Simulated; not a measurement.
All numbers below come from DFT PBE, scalar-relativistic, plane waves, PAW. All cells share a 420 eV cutoff and Γ-centred k meshes spaced about 0.3 Å⁻¹ or finer (0.25 for metals, 2π included). No spin polarisation.

This relaxed Ga2SnSe4 cell comes from a structure search over trial cells.

```cif
data_structure
_symmetry_space_group_name_H-M 'I4'
_symmetry_Int_Tables_number 79
_cell_length_a 7.7544
_cell_length_b 7.7544
_cell_length_c 6.3755
_cell_angle_alpha 90.000
_cell_angle_beta 90.000
_cell_angle_gamma 90.000
_cell_volume 383.37
loop_
_atom_site_label
_atom_site_type_symbol
_atom_site_symmetry_multiplicity
_atom_site_Wyckoff_symbol
_atom_site_fract_x
_atom_site_fract_y
_atom_site_fract_z
_atom_site_occupancy
Ga1 Ga 4 b 0.00000 0.50000 0.01222 1
Sn1 Sn 2 a 0.00000 0.00000 0.92589 1
Se1 Se 8 c 0.33639 0.17706 0.26288 1
```

**Question.** Does it survive phonon and random-displacement tests?

**Answer.** As far as tested, yes. The phonons at Γ show no imaginary mode. After random moves of the atoms it relaxes back. Other q points weren't tested. The optical modes at Γ run from 56 to 267 cm⁻¹ without the long-range field that lifts LO modes in polar insulators. Ga is surrounded by 4 Se at 2.45–2.46 Å; around Sn lie 4 Se at 2.99 Å and 4 Se at 3.65 Å; around Se lie 2 Ga at 2.45–2.46 Å and 1 Sn at 2.99 Å.

Wall times, where recorded: PBE cell relaxation (7 atoms), 2.6 min on one thread; PBE phonon run, 15 min on 3 threads. They ran on Intel Xeon Platinum 8259CL (Skylake/Cascade Lake). The times give a sense of scale, and aren't a controlled comparison. The hosts were shared, and the program was a development build.
